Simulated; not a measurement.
The elements of this relaxed trial crystal are hidden behind letters.

```
lattice vectors (Å)
   3.0392    0.0000    0.0000
  -1.5196    2.6320    0.0000
   0.0000    0.0000   23.8229
fractional positions
X 0.6667 0.3333 0.3603
X 0.0000 0.0000 0.7924
X 0.0000 0.0000 0.2076
X 0.0000 0.0000 0.9306
X 0.0000 0.0000 0.0694
X 0.3333 0.6667 0.6397
X 0.3333 0.6667 0.4536
X 0.6667 0.3333 0.5464
Z 0.6667 0.3333 0.8630
Z 0.3333 0.6667 0.8604
Z 0.3333 0.6667 0.1370
Z 0.6667 0.3333 0.1396
Z 0.3333 0.6667 0.9993
Z 0.6667 0.3333 0.0007
Q 0.3333 0.6667 0.2818
Q 0.6667 0.3333 0.7182
```

Method: DFT PBE, scalar-relativistic, plane waves, PAW. Cutoff 420 eV, Γ-centred 12×12×2 mesh (16-atom cell), Gaussian smearing of 0.10 eV, no spin polarisation.

| Item | Value |
| --- | --- |
| Space group | P-3m1 (No. 164) |
| Conventional cell | a = 3.039 Å, c = 23.823 Å |
| Volume per atom | 11.91 Å³ |
| Density | 2.99 g/cm³ |
| Energy over the elements | +0.03 eV/atom |
| Gap on the 12×12×2 mesh of the 16-atom cell | 0 eV (a metal) |

Energies are uncorrected and count from the elements' standard states at the same level.

Problem. X is a p-block element of period 3, Z is a p-block element of period 2 and Q is a p-block element of period 3. Which elements are they?

Solution. X = Al, Z = B, Q = P, so the formula is Al4B3P. Density times volume gives a mean mass of 2.99 × 11.91/1.6605 = 21.4 u per atom, and this set has 21.4 u. Al on its first site is surrounded by 3 P at 2.56 Å, 3 Al at 2.83 Å and 6 Al at 3.04 Å; B on its first site has 3 B at 1.76 Å and 6 Al at 2.38–2.43 Å; around P lie 6 Al at 2.49–2.56 Å; 5 more sites not described. Other sets within the hints have nearly the same mass, so mass alone doesn't settle it; this one was computed.

A later test with randomly moved atoms came back to the same energy, though modes that don't fit the test's cell weren't probed.

Timing: of two of the runs behind this (PBE cell relaxation; inputs of 16 atoms), the shorter took 49 s of wall time and the longer 2.1 min, on one thread of Arm Neoverse V1. Launch command: `dft run input.yaml --threads 1 --pin off --max-ram 2560MiB --backend cpu --events-out ev --progress --plain --runs-dir out`. The hosts were shared with other jobs. The program was a development build.
